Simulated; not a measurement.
Cd2SeS as one 4-atom ordering (P-4m2) on the zincblende lattice at its r2SCAN geometry, run in a PAW code at 2 levels of theory. Spin-unpolarised throughout. Whether this structure exists isn't addressed.

The r2SCAN input:
```yaml
crystal:
  lattice:
    - [4.2477476704, 0.0, 0.0]
    - [0.0, 4.2477476704, 0.0]
    - [0.0, 0.0, 6.0010680105]
  atoms:
    - { symbol: S, position: [0.0, 0.0, 0.0] }
    - { symbol: Cd, position: [0.0, 0.5, 0.7619663855] }
    - { symbol: Se, position: [0.5, 0.5, 0.5] }
    - { symbol: Cd, position: [0.5, 0.0, 0.2380336145] }
kpoints:
  mp_grid: { grid: [6, 6, 4] }
  band_path:
    path:
      - [0.0, 0.0, 0.0]
      - [0.0, 0.5, 0.0]
      - [0.5, 0.5, 0.0]
      - [0.0, 0.0, 0.5]
      - [0.0, 0.5, 0.5]
      - [0.5, 0.5, 0.5]
    npoints: 1
hamiltonian:
  xc: r2scan
scf:
  occupations: { method: fixed }
  n_extra_bands: 5
output:
  forces: true
  stress: true
  eigenvalues: true
```

Main results, then, where recorded, the levels near the gap in eV from the Fermi energy (columns number the bands from 0), one row a point of the path (Γ, X, M, Z, R, A):
```
Crystal: 4 atoms, lattice volume = 108.279 Å³
Symmetry: 8 space group operations
Space group: P-4m2 (ITA 115)
```
```
Basis set: ecut = 500 eV, 2725 PW (Γ)
Bands: 36, of which v1, the nominal top of the filled ones, is band 31 counted from 1 (30 counted from 0)
k-points: 30 of 144 (time reversal used)
Free energy (F): -22923.422113 eV
Fermi energy:    6.637682 eV
--- Forces (eV/Å), atoms counted from 1 ---
  atom   1  S       0.00000      0.00000      0.00000
  atom   2  Cd      0.00000      0.00000      0.00028
  atom   3  Se      0.00000      0.00000      0.00000
  atom   4  Cd      0.00000      0.00000    -0.00028
--- Stress (GPa, compression-positive) ---
       -0.006743       0.000000       0.000000
        0.000000      -0.006743       0.000000
        0.000000       0.000000      -0.010555
  P = ⅓ Tr σ = -0.0080 GPa (-0.080 kbar)
```
```tsv
band_27	band_28	band_29	band_30	band_31	band_32	band_33
-1.885	-0.044	0.000	0.000	1.231	3.676	4.381
-2.036	-1.989	-1.052	-0.508	4.307	4.470	6.063
-2.009	-1.835	-1.835	-1.685	3.451	3.859	4.398
-1.293	-1.293	-0.760	-0.760	3.728	3.770	4.844
-1.036	-0.794	-0.731	-0.481	2.981	3.212	7.045
-2.285	-2.196	-2.196	-2.117	5.547	5.567	5.567
```

With r2SCAN the gap is 1.23 eV and direct, at Γ.

HSE06. Against the first input these blocks differ (the band path and keys that only write files left aside):
```yaml
kpoints:
  mp_grid: { grid: [4, 4, 4] }
hamiltonian:
  xc: hse06
```

```
Basis set: ecut = 420 eV, 2101 PW (Γ)
Bands: 36, of which v1, the nominal top of the filled ones, is band 31 counted from 1 (30 counted from 0)
k-points: 18 of 64 (time reversal used)
Exchange kernel: α = 0.2500, screened, ω = 0.2079 Å⁻¹, Wigner–Seitz truncation, v(0) = 1041.8343 eV·Å³, q-mesh 4×4×4
hybrid outer 1: dexx = +1.868e-2 eV, tail = 9.35e-5 eV
hybrid outer 2: dexx = +8.023e-7 eV, tail = 5.33e-8 eV, Δε = 2.78e-3 eV, ΔF = 2.89e-3 eV/Å
Free energy (F): -22892.286745 eV
Fermi energy:    6.323286 eV
--- Forces (eV/Å), atoms counted from 1 ---
  atom   1  S       0.00000      0.00000      0.00000
  atom   2  Cd      0.00000      0.00000    -0.00890
  atom   3  Se      0.00000      0.00000      0.00000
  atom   4  Cd      0.00000      0.00000      0.00890
--- Stress (GPa, compression-positive) ---
        0.329884       0.000000       0.000000
        0.000000       0.329884       0.000000
        0.000000       0.000000       0.206300
  P = ⅓ Tr σ = 0.2887 GPa (2.887 kbar)
```
```tsv
band_27	band_28	band_29	band_30	band_31	band_32	band_33
-1.998	-0.048	0.000	0.000	1.732	4.206	5.020
-2.169	-2.072	-1.141	-0.521	4.945	5.094	6.673
-2.149	-1.932	-1.932	-1.748	3.980	4.384	5.029
-1.394	-1.394	-0.788	-0.788	4.321	4.358	5.436
-1.124	-0.858	-0.758	-0.493	3.536	3.768	7.637
-2.424	-2.327	-2.327	-2.185	6.149	6.267	6.303
```

With HSE06 the gap is 1.73 eV and direct, at Γ. The mean stress, +0.3 GPa, is small, and the program warns that its thresholds are loose for a hybrid's stress.

The hybrids run on coarser meshes, which limits their stresses and small splittings of levels.

Totals of different functionals can't be compared.

Spin-orbit coupling is left out.

The meshes of the hybrids are coarse, so their gaps aren't converged to the digits shown.

Timing: 5 timed runs behind this (inputs of 4 atoms) took 14 s to 2 min of wall time each (median 24 s), on 2 threads of Arm Neoverse V1. Among them: r2SCAN single point, 16 s; r2SCAN relaxation, 54 s; HSE06 single point, 2 min. Launch command: `dft run input.yaml --threads 2 --pin off --max-ram 2211MiB --backend cpu --events-out ev --progress --plain --runs-dir out`. This isn't a like-for-like benchmark. The hosts were shared, and the program was a development build.
